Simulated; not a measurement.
An input:

```yaml
crystal:
  lattice:
    - [-1.5264159403, 1.5264159403, 1.5264159403]
    - [1.5264159403, -1.5264159403, 1.5264159403]
    - [1.5264159403, 1.5264159403, -1.5264159403]
  atoms:
    - { symbol: P, position: [0.0, 0.0, 0.0] }
hamiltonian:
  xc: pbe
  pseudopotentials:
    kind: paw_fr
    paw:
      P: "pseudopotentials/P.paw"
basis:
  ecutwfc: 420
  fft_grid_basis: typed
kpoints:
  mp_grid: { grid: [14, 14, 14], shift: [0, 0, 0] }
magnetization:
  noncollinear: true
  spin_orbit: true
scf:
  occupations: { method: fermi_dirac, width: 0.1 }
```

Output

```
Engine: dft, x86_64-unknown-linux-gnu
Pseudopotentials: kind: paw_fr
Pseudopotential: P, paw_fr, valence charge 5, recommended cutoff 420 eV (normal) 
Functional definition: PBE
  parameter kappa = 0.804
  parameter beta = 0.06672455060314922
  exchange = pbe_x(kappa = kappa, mu = beta*pi^2/3)
  correlation = pbe_c(beta = beta)
non-collinear run that drives no moment, with spin-orbit: no starting moment large enough to seed its density (crystal.atoms[].spin), no starting occupations that ask for one, no magnetisation constraint and no magnetic field, so the semilocal B_xc is pinned to zero
Crystal: 1 atoms, lattice volume = 14.226 Å³
Basis set: ecut = 420 eV, 321 PW (Γ)
Bands: 14, of which v1, the nominal top of the filled ones, is band 5 counted from 1 (4 counted from 0)
Symmetry: 48 space group operations + 48 with time reversal
Magnetic group: BNS 229.141 (UNI 1643), of the structure as read, at distance tolerance 2.4e-5 Å
k-points: 104 of 2744
Projection manifold: j_resolved (fully-relativistic pseudo-atomic orbitals)
Non-local potential: P, projectors of the file, l = 0: 2, l = 1: 4, l = 2: 4
PAW form: soft (Blöchl's): semilocal exchange-correlation on the pseudo side does not see the compensation charge
PAW one-centre angular grid: P, 110 points (default); XC on 64 Gauss nodes
Initial density: superposition of atomic densities (chi_scale 0.1, normalization cell)
Initial wavefunctions: pseudopotential atomic-orbital guess
Functional: x = pbe(κ = 0.804, μ = 0.2195149727645171), c = pbe(β = 0.06672455060314922)
SCF iter   1: F=—  HF=-755.012288 eV  |F-HF|=—  |Δ(HF+E_count)|=         —  Δρ=1.72e-2  dr2=2.80e-2  dr2_m=0.00e0 (ungated)  ethr=3.10e-3  |M|=0.00e0 ∫|m|=0.00e0 μB  |m|>n=0.0e0 m-floor=0.0e0 τ_xc=0.0e0  β_m=0.30  ⟨swp⟩=6.1  Hψ=4944  notcnv=0  defer=76
SCF iter   2: F=—  HF=-755.009259 eV  |F-HF|=—  |Δ(HF+E_count)|=   3.03e-3  Δρ=1.17e-2  dr2=1.26e-2  dr2_m=0.00e0 (ungated)  ethr=5.61e-4  |M|=0.00e0 ∫|m|=0.00e0 μB  |m|>n=0.0e0 m-floor=0.0e0 τ_xc=0.0e0  β_m=0.60  ⟨swp⟩=1.0  Hψ=1148  notcnv=0  defer=134
SCF iter   3: F=—  HF=-755.007675 eV  |F-HF|=—  |Δ(HF+E_count)|=   1.58e-3  Δρ=7.64e-4  dr2=5.79e-5  dr2_m=0.00e0 (ungated)  ethr=2.52e-4  |M|=0.00e0 ∫|m|=0.00e0 μB  |m|>n=0.0e0 m-floor=0.0e0 τ_xc=0.0e0  β_m=0.80  ⟨swp⟩=2.7  Hψ=941  notcnv=0  defer=134
SCF iter   4: F=—  HF=-755.007668 eV  |F-HF|=—  |Δ(HF+E_count)|=   7.53e-6  Δρ=1.58e-4  dr2=2.87e-6  dr2_m=0.00e0 (ungated)  ethr=1.16e-6  |M|=0.00e0 ∫|m|=0.00e0 μB  |m|>n=0.0e0 m-floor=0.0e0 τ_xc=0.0e0  β_m=0.73  ⟨swp⟩=2.5  Hψ=842  notcnv=0  defer=134
SCF iter   5: F=-755.007666 eV  HF=-755.007666 eV  |F-HF|=6.64e-9  |Δ(HF+E_count)|=   1.17e-6  Δρ=1.08e-5  dr2=1.00e-8  dr2_m=0.00e0 (ungated)  ethr=2.00e-9  |M|=0.00e0 ∫|m|=0.00e0 μB  |m|>n=0.0e0 m-floor=0.0e0 τ_xc=0.0e0  ⟨swp⟩=1.0  Hψ=1866  notcnv=0
SCF 1 converged in 5 iterations: F = -755.007666 eV  dr2 = 1.00e-8
SCF converged after 5 iterations
Magnetization: |M| = 0.0000 μB,  M = (+0.0000, +0.0000, +0.0000) μB
Absolute magnetization: 0.0000 μB (∫|m|)
  site 0: m = (+0.0000, +0.0000, +0.0000) μB, |m| = 0.0000 μB  (R = 1.09 Å)
Free energy (F): -755.007666 eV
Harris-Foulkes:  -755.007666 eV  (|F-HF|=6.64e-9)
Internal energy: -754.990817 eV  (E = F + TS)
E sigma→0 (E₀):  -754.999242 eV
Entropy (-TS):   -0.016849 eV (-16.849 meV/atom)
Fermi energy:    11.401854 eV
--- Per-component energies (eV) ---
  E_band       = 24.719381
  E_kinetic    = 69.814031
  E_local      = -15.865254  (includes V_loc(G=0)·N_el)
  E_nonlocal   = 33.457723
  E_hartree    = 2.792619
  E_xc         = -61.429658
  E_vxc        = -60.843917  (∫ρ·V_xc dr)
  E_paw        = -569.190361  (= ΣΔE_a)
  E_vpaw       = -7.428643  (= ΣTr[D̂ρ^β])
  E_aug_tail   = 0.000004  (compensation charges beyond the density's cutoff)
  E_ewald      = -214.569920
  E_smearing   = -0.016849  (= −TS)
  E_closure    = 0.000000  (closes the sum)
  Σ components = -755.007666   (vs F -755.007666, Δ=0.00e0)
```

Command:

```sh
dft run input.yaml --threads 1 --pin off --max-ram 3584MiB --backend cpu --events-out ev --progress --plain --runs-dir out
```

On 1 thread of Intel(R) Xeon(R) Platinum 8259CL CPU @ 2.50GHz (Skylake/Cascade Lake) (shared host) this took about 3 s of wall time and 2.7 s of CPU time.
